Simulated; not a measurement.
**MnFe, settings compared**

Input:

```yaml
crystal:
  lattice:
    - [3.882487, 0.0, 0.0]
    - [0.0, 3.882487, 0.0]
    - [0.0, 0.0, 3.516961]
  atoms:
    - { symbol: Mn, position: [0.5, 0.5, 0.0] }
    - { symbol: Fe, position: [0.0, 0.5, 0.5] }
    - { symbol: Fe, position: [0.5, 0.0, 0.5] }
    - { symbol: Mn, position: [0.0, 0.0, 0.0] }
  symmetry: { tolerance: 0.0003 }
kpoints:
  mp_grid: { grid: [5, 5, 5], shift: [0, 0, 0] }
magnetization:
  spin_polarized: false
scf:
  occupations: { method: fermi_dirac, width: 0.0386 }
hamiltonian:
  pseudopotentials: { kind: paw }
  xc: pbesol
basis:
  ecutwfc: 420
output:
  forces: true
  stress: true
  eigenvalues: true
  write_density: true
  write_potential: true
  elf: true
  volumetric_format: npy
```

The command:

```bash
dft run input.yaml --threads 1 --pin off --max-ram 2560MiB --backend cpu --events-out ev --progress --plain --runs-dir out
```

Origin of the cell: a known structure type with other elements, at an estimated volume, so it need not be a known compound.

Output of this run (shortened):

```
Pseudopotentials: kind: paw
Pseudopotential: Mn, paw, valence charge 15, recommended cutoff 420 eV (normal), Mn.paw
Pseudopotential: Fe, paw, valence charge 16, recommended cutoff 420 eV (normal), Fe.paw
Functional definition: PBEsol
  exchange = pbesol_x
  correlation = pbesol_c
Crystal: 4 atoms, lattice volume = 53.014 Å³
Basis set: ecut = 420 eV, 1043 PW (Γ), exchange–correlation on 54×54×48 points (8 copies of the dense FFT grid, shifted against one another)
Bands: 38, of which v1, the nominal top of the filled ones, is band 31 counted from 1 (30 counted from 0)
Symmetry: 32 space group operations
Space group: P4/mmm (ITA 123), of the structure as read, at distance tolerance 1.1e-3 Å
k-points: 18 of 125
[… 4 lines left out …]
Initial density: superposition of atomic densities (neutral atoms: chi_scale 0, normalization atom), corrected by the library's trained network
Functional: x = pbesol(κ = 0.804, μ = 0.123457), c = pbesol(β = 0.046)
SCF iter   1: F=—  HF=-16632.761653 eV  Δρ=2.11e-2  dr2=1.83e-1
SCF iter   2: F=—  HF=-16632.737303 eV  Δρ=5.83e-3  dr2=1.87e-2  defer=1
SCF iter   3: F=—  HF=-16632.736162 eV  Δρ=2.55e-3  dr2=3.60e-3  defer=1
SCF iter   4: F=—  HF=-16632.735925 eV  Δρ=3.78e-4  dr2=3.03e-5  defer=1
SCF iter   5: F=—  HF=-16632.735967 eV  Δρ=1.77e-4  dr2=9.65e-6  defer=1
SCF iter   6: F=—  HF=-16632.735965 eV  Δρ=7.71e-5  dr2=1.24e-6  defer=1
SCF iter   7: F=—  HF=-16632.735964 eV  Δρ=2.19e-5  dr2=2.26e-7  defer=1
SCF iter   8: F=-16632.735964 eV  HF=-16632.735964 eV  Δρ=8.37e-6  dr2=3.76e-8
SCF 1 converged in 8 iterations: F = -16632.735964 eV  dr2 = 3.76e-8
SCF converged after 8 iterations
Free energy (F): -16632.735964 eV
Harris-Foulkes:  -16632.735964 eV  (|F-HF|=3.41e-8)
Internal energy: -16632.702836 eV  (E = F + TS)
E sigma→0 (E₀):  -16632.719400 eV
Entropy (-TS):   -0.033128 eV (-8.282 meV/atom)
Fermi energy:    15.352290 eV
--- Per-component energies (eV) ---
  E_band       = -972.698444
  E_kinetic    = 1299.756592
  E_local      = -8060.828203  (includes V_loc(G=0)·N_el)
  E_nonlocal   = 913.263262
  E_hartree    = 3319.265148
  E_xc         = -456.246884
  E_vxc        = -588.095081  (∫ρ·V_xc dr)
  E_paw        = -5200.072954  (= ΣΔE_a)
  E_vpaw       = -1175.324691  (= ΣTr[D̂ρ^β])
  E_aug_tail   = 0.001673  (compensation charges beyond the density's cutoff)
  E_ewald      = -8448.539174
  E_core_change = 0.697704  (= ΣΔE_core)
  E_smearing   = -0.033128  (= −TS)
  Σ components = -16632.735964   (vs F -16632.735964, Δ=0.00e0)
--- Forces (eV/Å), atoms counted from 1 ---
  atom   1  Mn     0.000000     0.000000     0.000000
  atom   2  Fe     0.000000    -0.000000     0.000000
  atom   3  Fe     0.000000     0.000000     0.000000
  atom   4  Mn     0.000000     0.000000     0.000000
  max |Σ_I F_I| component: 0.0 eV/Å
--- Stress (GPa, compression-positive) ---
      -49.658102      -0.000000       0.000000
        0.000000     -49.658102       0.000000
        0.000000       0.000000     -38.634310
  P = ⅓ Tr σ = -45.9835 GPa (-459.835 kbar)
```

The same input was run again with these changes:

1. `scf.initial_density.chi_scale` default → 0.0
2. `scf.convergence.dr2_threshold` default → 1.0e-05
3. `hamiltonian.hubbard` default → { sites: [{ species: Fe, l: d, u_eff: 4.0 }], double_counting: fll }; `scf.lower_state_search` default → "off"

```tsv
run	end	SCF iterations	P (GPa)	max force component (eV/Å)	gap on mesh (eV)	moment (μB)	ΔE(σ→0) (meV/atom)
base	converged	8	-45.98	0.000	none	–	0
1	converged	10	-45.98	0.000	none	–	0.00
2	converged	6	-45.98	0.000	none	–	0.00
3	converged	20	-43.02	0.000	none	–	–
```

Energies are compared only where functional, datasets, charge and starting cell are the same.

Caveats of the base run: no spin polarisation, so a magnetic state may lie lower; the given cell is far from equilibrium, with atoms too close or a volume far off; the k mesh is coarse if the cell is a metal.

Run 2: the SCF threshold is loose for forces.

The base run took 3.1 s on 1 thread of Intel(R) Xeon(R) Platinum 8259CL CPU @ 2.50GHz (Skylake/Cascade Lake), with other jobs on the host, peak memory 0.42 GiB, from the program's own first density.
